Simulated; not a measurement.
**ThRu$_{2}$ in the program, single run**

The command:

```bash
dft run input.yaml --threads 1 --pin off --max-ram 2560MiB --backend cpu --events-out ev --progress --plain --runs-dir out
```

Input:

```yaml
crystal:
  lattice:
    - [0.0, 3.814958, 3.814958]
    - [3.814958, 0.0, 3.814958]
    - [3.814958, 3.814958, 0.0]
  atoms:
    - { symbol: Ru, position: [0.625, 0.625, 0.625] }
    - { symbol: Ru, position: [0.125, 0.625, 0.625] }
    - { symbol: Ru, position: [0.625, 0.625, 0.125] }
    - { symbol: Ru, position: [0.625, 0.125, 0.625] }
    - { symbol: Th, position: [0.0, 0.0, 0.0] }
    - { symbol: Th, position: [0.25, 0.25, 0.25] }
  symmetry: { tolerance: 0.0003 }
kpoints:
  mp_grid: { grid: [4, 4, 4], shift: [0, 0, 0] }
magnetization:
  spin_polarized: false
scf:
  occupations: { method: fermi_dirac }
hamiltonian:
  pseudopotentials: { kind: paw }
  xc: r2scan
  hubbard: { sites: [{ species: Ru, l: d, u_eff: 5.0 }], double_counting: amf }
basis:
  ecutwfc: 500
output:
  forces: true
  stress: true
  eigenvalues: true
  write_density: true
  write_potential: true
  elf: true
  volumetric_format: npy
```

Origin of the cell: a known structure type with other elements, at an estimated volume, so it need not be a known compound.

The smearing width isn't typed, so it takes its default of 0.1 eV.

Output (shortened):

```
SCF iter   1: F=—  HF=-50069.488208 eV  Δρ=2.58e-1  dr2=1.78e2  dr2_τ=5.52e0
SCF iter   2: F=—  HF=-50054.760072 eV  Δρ=9.59e-2  dr2=1.95e1  dr2_τ=8.35e0
SCF iter   3: F=—  HF=-50054.238307 eV  Δρ=3.60e-2  dr2=2.32e0  dr2_τ=9.26e-2  defer=49
SCF iter   4: F=—  HF=-50054.124995 eV  Δρ=1.30e-2  dr2=3.41e-1  dr2_τ=8.59e-2  defer=46
SCF iter   5: F=—  HF=-50054.169995 eV  Δρ=7.73e-3  dr2=9.69e-2  dr2_τ=2.68e-3  defer=33
SCF iter   6: F=—  HF=-50054.201782 eV  Δρ=3.83e-3  dr2=7.39e-3  dr2_τ=3.40e-4  defer=28
SCF iter   7: F=—  HF=-50054.226756 eV  Δρ=2.64e-3  dr2=2.80e-3  dr2_τ=2.48e-4  defer=17
SCF iter   8: F=—  HF=-50054.236342 eV  Δρ=1.93e-3  dr2=1.02e-3  dr2_τ=1.12e-4  defer=13
SCF iter   9: F=—  HF=-50054.245989 eV  Δρ=1.32e-3  dr2=5.65e-4  dr2_τ=2.96e-5  defer=13
SCF iter  10: F=—  HF=-50054.251416 eV  Δρ=7.86e-4  dr2=1.68e-3  dr2_τ=7.57e-5  defer=13
SCF iter  11: F=—  HF=-50054.251572 eV  Δρ=1.43e-4  dr2=2.19e-5  dr2_τ=1.82e-6  defer=10
SCF iter  12: F=—  HF=-50054.251608 eV  Δρ=4.23e-5  dr2=2.25e-6  dr2_τ=1.53e-7  defer=10
SCF iter  13: F=—  HF=-50054.251609 eV  Δρ=1.45e-5  dr2=2.59e-7  dr2_τ=9.08e-9  defer=10
SCF iter  14: F=-50054.251610 eV  HF=-50054.251610 eV  Δρ=3.75e-6  dr2=7.93e-9  dr2_τ=6.54e-10
SCF 1 converged in 14 iterations: F = -50054.251610 eV  dr2 = 7.93e-9
SCF converged after 14 iterations
Free energy (F): -50054.251610 eV
Harris-Foulkes:  -50054.251610 eV  (|F-HF|=5.91e-9)
Internal energy: -50054.096913 eV  (E = F + TS)
E sigma→0 (E₀):  -50054.174261 eV
Entropy (-TS):   -0.154697 eV (-25.783 meV/atom)
Fermi energy:    20.668173 eV
--- Per-component energies (eV) ---
  E_band       = -326.197362
  E_kinetic    = 2517.576934
  E_local      = -7250.303346  (includes V_loc(G=0)·N_el)
  E_nonlocal   = 1690.557102
  E_hartree    = 2544.341731
  E_xc         = -1484.500395
  E_vxc        = -1462.074674  (∫ρ·V_xc dr)
  E_hubbard    = -1.368797  (on-site DFT+U / exact-exchange correction)
  E_vhub       = -2.737432  (the Hubbard potential's part of the band-sum identity)
  E_paw        = -38069.362481  (= ΣΔE_a)
  E_vpaw       = -1003.458944  (= ΣTr[D̂ρ^β])
  E_aug_tail   = 0.000396  (compensation charges beyond the density's cutoff)
  E_vtau       = 95.562317  (kinetic-family band-sum trace: ∫τ·v_τ [+ j·A + Jᵃ·Aᵃ] dr)
  E_ewald      = -10000.089833
  E_core_change = -0.948224  (= ΣΔE_core)
  E_smearing   = -0.154697  (= −TS)
  Σ components = -50054.251610   (vs F -50054.251610, Δ=0.00e0)
DFT+U double counting: amf (around mean field; hamiltonian.hubbard.double_counting)
--- Forces (eV/Å), atoms counted from 1 ---
  atom   1  Ru     0.000000    -0.000000    -0.000000
  atom   2  Ru     0.000000    -0.000000    -0.000000
  atom   3  Ru     0.000000     0.000000    -0.000000
  atom   4  Ru     0.000000    -0.000000     0.000000
  atom   5  Th    -0.000000     0.000000    -0.000000
  atom   6  Th     0.000000     0.000000     0.000000
  max |Σ_I F_I| component: 4.63e-18 eV/Å
--- Stress (GPa, compression-positive) ---
        3.083971       0.000000      -0.000000
        0.000000       3.083971       0.000000
        0.000000       0.000000       3.083971
  P = ⅓ Tr σ = 3.0840 GPa (30.840 kbar)
Occupation matrices written to <dir>
```

Caveats: no moments, though an odd count or open d shells may carry them; no spin-orbit coupling, though heavy elements are present; the k mesh is coarse if the cell is a metal.

The run took 16 s on 1 thread of Intel(R) Xeon(R) Platinum 8375C CPU @ 2.90GHz (Ice Lake), with other jobs on the host, peak memory 0.8 GiB, from the program's own first density.
